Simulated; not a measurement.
Input

```yaml
crystal:
  lattice:
    - [3.6161250187, 0.0, 0.0]
    - [-1.8080625094, 3.1316561295, 0.0]
    - [0.0, 0.0, 5.8111052209]
  atoms:
    - { symbol: Ho, position: [0.3333333333, 0.6666666667, 0.25], spin: 4.21 }
    - { symbol: Ho, position: [0.6666666667, 0.3333333333, 0.75], spin: 4.21 }
hamiltonian:
  xc: r2scan
  pseudopotentials:
    kind: paw
    paw:
      Ho: "pseudopotentials/Ho.paw"
basis:
  ecutwfc: 500
  fft_grid_basis: typed
kpoints:
  mp_grid: { grid: [13, 13, 7], shift: [0, 0, 0] }
magnetization:
  spin_polarized: true
scf:
  occupations: { method: fermi_dirac, width: 0.05 }
output:
  stress: true
```

Terminal output

```
Warning: where an SCF of this run starts from atoms to list the orders of its open shells, Ho (sites 0, 1, from 0) starts with 3.52 μB on its 4f shell and 0.52 μB on its 5d shell, in the place of the 4.21 μB that the deck gives it: its open shells can hold no more by Hund's first rule. To start from spheres of the given moment, type scf.initial_density.shell_occupations: []
Engine: dft, x86_64-unknown-linux-gnu
Pseudopotentials: kind: paw
Pseudopotential: Ho, paw, valence charge 21, recommended cutoff 500 eV (meta_gga) 
Functional definition: r2SCAN
  parameter k0 = 0.174
  parameter k1 = 0.065
  parameter a1 = 4.9479
  exchange = r2scan_x(k0 = k0, k1 = k1, a1 = a1)
  correlation = r2scan_c
Crystal: 2 atoms, lattice volume = 65.808 Å³
Basis set: ecut = 500 eV, 1701 PW (Γ), exchange–correlation on 108×108×180 points (64 copies of the dense FFT grid, shifted against one another)
Bands: 31, of which v1, the nominal top of the filled ones, is band 21 counted from 1 (20 counted from 0)
Symmetry: 24 space group operations
Space group: P63/mmc (ITA 194), of the structure as read, at distance tolerance 4.0e-5 Å
Magnetic group: BNS 194.263 (UNI 1493), of the structure as read, at distance tolerance 4.0e-5 Å
k-points: 84 of 1183
Non-local potential: Ho, projectors of the file, l = 0: 3, l = 1: 2, l = 2: 2, l = 3: 3
PAW form: soft (Blöchl's): semilocal exchange-correlation on the pseudo side does not see the compensation charge
PAW frozen core: Ho, regenerated for the run's functional (the file was generated under x = pbe(κ = 0.804, μ = 0.2195149727645171), c = pbe(β = 0.06672455060314922))
PAW one-centre angular grid: Ho, 2702 points (default); XC on 160 Gauss nodes
Initial density: superposition of atomic densities (chi_scale 0.1, normalization cell)
Starting moments: Σ|m| = 8.42 μB on 2 of 2 sites
Initial wavefunctions: pseudopotential atomic-orbital guess
Functional: x = r2scan, c = r2scan; τ floored in thin density (d = 2e-4 eV/Å³)
iter 1 solved again at ethr=7.76e-4 eV; its pass at ethr=3.10e-3 eV (dr2=3.26e-1 eV) is discarded
SCF iter   1: F=—  HF=-22659.140559 eV  |F-HF|=—  |Δ(HF+E_count)|=         —  Δρ=2.88e-2 (↑9.01e-3 ↓2.88e-2)  dr2=3.15e-1  dr2_τ=9.73e-3  dr2_m=1.68e-1  M=7.747 μB ∫|m|=7.747 μB  β_m=1.00  ethr=7.76e-4  ⟨swp⟩=3.0  Hψ=30265  notcnv=0
Mixer restart at iter 1: flushing history
spin=Collinear: Kerker preconditioning applied to the charge; magnetization (m = ρ↑ − ρ↓) channel mixes plain (no charge-response kernel on spin).
...
Starting moments: Σ|m| = 8.42 μB on 2 of 2 sites; this step starts from the density that it was given
Initial wavefunctions: those read from a saved state, or passed on in memory by an earlier step or the calling program
iter 1 solved again at ethr=3.69e-11 eV; its pass at ethr=2.38e-6 eV (dr2=1.55e-8 eV) is discarded
SCF iter   1: F=—  HF=-22663.864562 eV  |F-HF|=—  |Δ(HF+E_count)|=         —  Δρ=5.46e-6 (↑5.49e-7 ↓5.46e-6)  dr2=1.55e-8  dr2_τ=7.20e-12  dr2_m=4.65e-9  M=9.127 μB ∫|m|=9.174 μB  ethr=3.69e-11  ⟨swp⟩=1.0  Hψ=67139  notcnv=0
spin=Collinear: Kerker preconditioning applied to the charge; magnetization (m = ρ↑ − ρ↓) channel mixes plain (no charge-response kernel on spin).
SCF iter   2: F=—  HF=-22663.890308 eV  |F-HF|=—  |Δ(HF+E_count)|=   2.57e-2  Δρ=1.67e-3 (↑1.55e-3 ↓1.67e-3)  dr2=5.37e-3  dr2_τ=6.18e-5  dr2_m=1.98e-5  M=9.105 μB ∫|m|=9.152 μB  ethr=2.38e-6  ⟨swp⟩=2.0  Hψ=74314  notcnv=0
SCF iter   3: F=—  HF=-22663.891407 eV  |F-HF|=—  |Δ(HF+E_count)|=   1.10e-3  Δρ=8.04e-4 (↑1.72e-4 ↓8.04e-4)  dr2=4.11e-4  dr2_τ=5.21e-6  dr2_m=1.07e-4  M=9.037 μB ∫|m|=9.087 μB  ethr=2.38e-6  ⟨swp⟩=2.0  Hψ=42771  notcnv=0
SCF iter   4: F=—  HF=-22663.891572 eV  |F-HF|=—  |Δ(HF+E_count)|=   1.66e-4  Δρ=2.48e-4 (↑5.65e-5 ↓2.48e-4)  dr2=2.49e-5  dr2_τ=1.30e-7  dr2_m=1.19e-5  M=9.029 μB ∫|m|=9.079 μB  ethr=2.10e-6  ⟨swp⟩=1.5  Hψ=35788  notcnv=0
SCF iter   5: F=—  HF=-22663.893776 eV  |F-HF|=—  |Δ(HF+E_count)|=   2.20e-3  Δρ=1.89e-4 (↑1.26e-4 ↓1.89e-4)  dr2=1.03e-5  dr2_τ=2.76e-6  dr2_m=8.64e-6  M=9.031 μB ∫|m|=9.083 μB  ethr=1.76e-7  ⟨swp⟩=2.0  Hψ=52901  notcnv=0
SCF iter   6: F=—  HF=-22663.897973 eV  |F-HF|=—  |Δ(HF+E_count)|=   4.20e-3  Δρ=2.20e-4 (↑1.68e-4 ↓2.20e-4)  dr2=7.93e-6  dr2_τ=3.11e-6  dr2_m=1.85e-5  M=9.040 μB ∫|m|=9.098 μB  ethr=1.08e-7  ⟨swp⟩=1.6  Hψ=50127  notcnv=0
SCF iter   7: F=—  HF=-22663.898540 eV  |F-HF|=—  |Δ(HF+E_count)|=   5.66e-4  Δρ=6.09e-5 (↑2.86e-5 ↓6.09e-5)  dr2=1.03e-6  dr2_τ=2.71e-7  dr2_m=7.51e-7  M=9.042 μB ∫|m|=9.102 μB  ethr=8.18e-8  ⟨swp⟩=1.9  Hψ=48975  notcnv=0
SCF iter   8: F=—  HF=-22663.898651 eV  |F-HF|=—  |Δ(HF+E_count)|=   1.11e-4  Δρ=3.15e-5 (↑2.34e-5 ↓3.15e-5)  dr2=4.40e-7  dr2_τ=3.69e-8  dr2_m=2.55e-7  M=9.042 μB ∫|m|=9.103 μB  ethr=1.16e-8  ⟨swp⟩=1.5  Hψ=45912  notcnv=0
SCF iter   9: F=—  HF=-22663.898668 eV  |F-HF|=—  |Δ(HF+E_count)|=   1.75e-5  Δρ=1.13e-5 (↑3.70e-6 ↓1.13e-5)  dr2=6.32e-8  dr2_τ=3.55e-9  dr2_m=2.03e-8  M=9.043 μB ∫|m|=9.103 μB  ethr=2.38e-10  ⟨swp⟩=3.0  Hψ=51376  notcnv=0
SCF iter  10: F=-22663.898672 eV  HF=-22663.898672 eV  |F-HF|=1.06e-8  |Δ(HF+E_count)|=   3.49e-6  Δρ=4.03e-6 (↑2.70e-6 ↓4.03e-6)  dr2=1.45e-8  dr2_τ=9.84e-10  dr2_m=3.38e-9  M=9.043 μB ∫|m|=9.103 μB  ethr=2.38e-10  ⟨swp⟩=2.2  Hψ=46790  notcnv=0
SCF iter  11: F=-22663.898672 eV  HF=-22663.898672 eV  |F-HF|=1.05e-8  |Δ(HF+E_count)|=  2.18e-11  Δρ=4.03e-6 (↑2.70e-6 ↓4.03e-6)  dr2=1.45e-8  dr2_τ=9.86e-10  dr2_m=3.38e-9  M=9.043 μB ∫|m|=9.103 μB  ethr=3.45e-11  ⟨swp⟩=1.7  Hψ=50297  notcnv=0
SCF 2 converged in 11 iterations: F = -22663.898672 eV  dr2 = 1.45e-8
iter 1 solved again at ethr=3.46e-11 eV; its pass at ethr=3.10e-3 eV (dr2=1.45e-8 eV) is discarded
SCF iter   1: F=-22663.898672 eV  HF=-22663.898672 eV  |F-HF|=1.05e-8  |Δ(HF+E_count)|=         —  Δρ=4.03e-6 (↑2.70e-6 ↓4.03e-6)  dr2=1.46e-8  dr2_τ=9.87e-10  dr2_m=3.38e-9  M=9.043 μB ∫|m|=9.103 μB  β_m=1.20  ethr=3.46e-11  ⟨swp⟩=2.6  Hψ=57971  notcnv=0
spin=Collinear: Kerker preconditioning applied to the charge; magnetization (m = ρ↑ − ρ↓) channel mixes plain (no charge-response kernel on spin).
SCF iter   2: F=-22663.898672 eV  HF=-22663.898672 eV  |F-HF|=1.36e-9  |Δ(HF+E_count)|=   1.74e-8  Δρ=1.97e-6 (↑1.88e-6 ↓1.97e-6)  dr2=2.61e-9  dr2_τ=6.64e-11  dr2_m=1.09e-9  M=9.043 μB ∫|m|=9.103 μB  ethr=3.46e-11  ⟨swp⟩=5.9  Hψ=43888  notcnv=0
SCF 3 converged in 2 iterations: F = -22663.898672 eV  dr2 = 2.61e-9
Symmetry: 2 space group operations
k-points: 322 of 1183 (time reversal used)
iter 1 solved again at ethr=6.22e-12 eV; its pass at ethr=2.38e-6 eV (dr2=2.61e-9 eV) is discarded
SCF iter   1: F=-22663.898672 eV  HF=-22663.898672 eV  |F-HF|=1.36e-9  |Δ(HF+E_count)|=         —  Δρ=1.97e-6 (↑1.88e-6 ↓1.97e-6)  dr2=2.61e-9  dr2_τ=6.64e-11  dr2_m=1.09e-9  M=9.043 μB ∫|m|=9.103 μB  ethr=6.22e-12  ⟨swp⟩=1.0  Hψ=109127  notcnv=0
spin=Collinear: Kerker preconditioning applied to the charge; magnetization (m = ρ↑ − ρ↓) channel mixes plain (no charge-response kernel on spin).
```

The run was cut off at its time limit.

The f occupation was not exhaustively searched.

The r2SCAN equation of state behind this (2 atoms in its input) was stopped at its time limit after 9.5 min of wall time on 4 threads (processor not recorded). The program was a development build.
